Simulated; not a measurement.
Method: DFT PBE, scalar-relativistic, plane waves, PAW. All cells share a 420 eV cutoff and Γ-centred k meshes spaced about 0.3 Å⁻¹ or finer (0.25 for metals, 2π included). No spin polarisation.

This relaxed AlGa3Sb2 cell comes from a structure search over trial cells.

```cif
data_structure
_symmetry_space_group_name_H-M 'P3m1'
_symmetry_Int_Tables_number 156
_cell_length_a 4.1205
_cell_length_b 4.1205
_cell_length_c 9.6288
_cell_angle_alpha 90.000
_cell_angle_beta 90.000
_cell_angle_gamma 120.000
_cell_volume 141.58
loop_
_atom_site_label
_atom_site_type_symbol
_atom_site_symmetry_multiplicity
_atom_site_Wyckoff_symbol
_atom_site_fract_x
_atom_site_fract_y
_atom_site_fract_z
_atom_site_occupancy
Al1 Al 1 b 0.33333 0.66667 0.58602 1
Ga1 Ga 1 c 0.66667 0.33333 0.42082 1
Ga2 Ga 1 c 0.66667 0.33333 0.08375 1
Ga3 Ga 1 b 0.33333 0.66667 0.91908 1
Sb1 Sb 1 a 0.00000 0.00000 0.74012 1
Sb2 Sb 1 a 0.00000 0.00000 0.25022 1
```

**Question.** Is this structure dynamically stable?

**Answer.** As far as tested, yes. The phonons on a 2×2×1 q mesh of the computed 6-atom cell show no imaginary mode. (Phonon run: 12×12×4 k mesh, Gaussian smearing of 0.10 eV.) The optical modes at Γ run from 50 to 194 cm⁻¹, and the highest mode on the mesh lies at 214 cm⁻¹. Al has 3 Sb at 2.80 Å, 3 Ga at 2.86 Å and 1 Ga at 3.21 Å; around Ga on its first site lie 3 Al at 2.86 Å, 3 Sb at 2.89 Å and 1 Ga at 3.25 Å; around Ga on its second site lie 3 Ga at 2.86 Å, 3 Sb at 2.87 Å and 1 Ga at 3.25 Å; Sb on its first site has 3 Al at 2.80 Å and 3 Ga at 2.94 Å; 2 more sites not described.

These runs have no spin–orbit coupling, which can matter for Sb. Phonons of metals hang on the k mesh and the smearing.

Wall-clock times, where recorded: PBE cell relaxation (6 atoms), 6.7 min on one thread; PBE phonon run, 19 min on 3 threads. They ran on Arm Neoverse V2. Launch command of the longer: `dft run input.yaml --threads 3 --pin off --max-ram 7680MiB --backend cpu --events-out ev --progress --plain --runs-dir out`. This isn't a like-for-like benchmark. The hosts were shared with other jobs. The program was a development build.
